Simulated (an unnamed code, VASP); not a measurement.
Ni in VASP and in the unnamed code

```
CELL_PARAMETERS angstrom
2.44347 0.00000 0.00000
-1.22173 2.11610 0.00000
0.00000 0.00000 4.01753
ATOMIC_POSITIONS crystal
Ni 0.33333 0.66667 0.25000
Ni 0.66667 0.33333 0.75000
```

Alike in both runs: functional PBEsol; k mesh 14 × 14 × 8; occupations fermi-dirac, width 0.1 eV; no spin polarisation.

The unnamed code relaxed the structure, and its values are those at the end. VASP's run is a single point on that final structure, the one shown.

```csv
,VASP,unnamed code
version,VASP 6.6.1,unnamed code
potentials or method,"VASP PAW PBE potentials, release 64 (Ni)","plane waves (420 eV) with PAW, scalar-relativistic"
plane-wave cutoff (eV),520,420
valence electrons in the cell,20,36
```

```tsv
	VASP	unnamed code	unnamed code less VASP
pressure (GPa)	0.0	0.0	+0.03
```

The two sets of potentials don't hold the same shells in valence. The unnamed code warned: «pseudo_functional_mismatch».

Caveats: the PAW data sets were made with another functional, which shifts forces and pressure a little (VASP); the run has no spin polarisation. Spin polarisation is off, so any magnetic state and its effect on volume and gap are missing.
